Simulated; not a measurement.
The elements of this relaxed trial crystal are hidden behind letters.

```
lattice vectors (Å)
   3.4113    0.0000    0.0000
  -1.7057    2.9543    0.0000
   0.0000    0.0000    8.9610
fractional positions
X 0.0000 0.0000 0.7104
Z 0.6667 0.3333 0.3846
Z 0.3333 0.6667 0.0421
Q 0.3333 0.6667 0.7802
Q 0.3333 0.6667 0.2623
Q 0.0000 0.0000 0.4778
Q 0.0000 0.0000 0.0106
```

Computed with DFT PBE, scalar-relativistic, plane waves, PAW. The final run on the 7-atom cell used 420 eV, a Γ-centred 12×12×4 mesh, 0.10 eV smearing and no spin polarisation.

| Item | Value |
| --- | --- |
| Space group | P3m1 (No. 156) |
| Conventional cell | a = 3.411 Å, c = 8.961 Å |
| Volume per atom | 12.90 Å³ |
| Density | 10.97 g/cm³ |
| Energy over the elements | −1.05 eV/atom |
| Gap on the 12×12×4 mesh of the 7-atom cell | 0 eV (a metal) |

Energies are uncorrected and count from the elements' standard states at the same level.

Question: X is a d-block element of period 6, Z is a d-block element of period 6 and Q is a p-block element of period 2. Which elements are they?

Answer: X = Hf, Z = Ta, Q = N, so the formula is HfTa2N4. Density times volume gives a mean mass of 10.97 × 12.90/1.6605 = 85.2 u per atom, and this set has 85.2 u. Hf is surrounded by 4 N at 2.07–2.08 Å, 1 N at 2.69 Å, 6 Hf at 3.41 Å and 6 Ta at 3.52–3.57 Å; Ta on its first site is surrounded by 6 N at 2.14–2.25 Å, 6 Ta at 3.41 Å and 3 Hf at 3.52 Å; N on its first site is surrounded by 3 Hf at 2.07 Å and 1 Ta at 2.35 Å; 4 more sites not described. Other sets within the hints have nearly the same mass, so mass alone doesn't settle it; this one was computed.

Spin–orbit coupling, which can matter for Hf and Ta, is left out. Symmetry constrained the relaxation, so the result can be a saddle point. Another cell of the same search, in Fd-3m, lies 66 meV/atom lower, so this cell isn't the stable form at this level.

Wall time of the runs, where recorded: PBE single point (2 runs, 7 atoms), 26 s each; PBE cell relaxation (3 runs, 7 to 14 atoms), 35 s to 3.7 min each. They ran on one thread of Arm Neoverse V1. Launch command: `dft run input.yaml --threads 1 --pin off --max-ram 2560MiB --backend cpu --events-out ev --progress --plain --runs-dir out`. Each time covers all that its run computed. The hosts were shared, and the program was a development build.
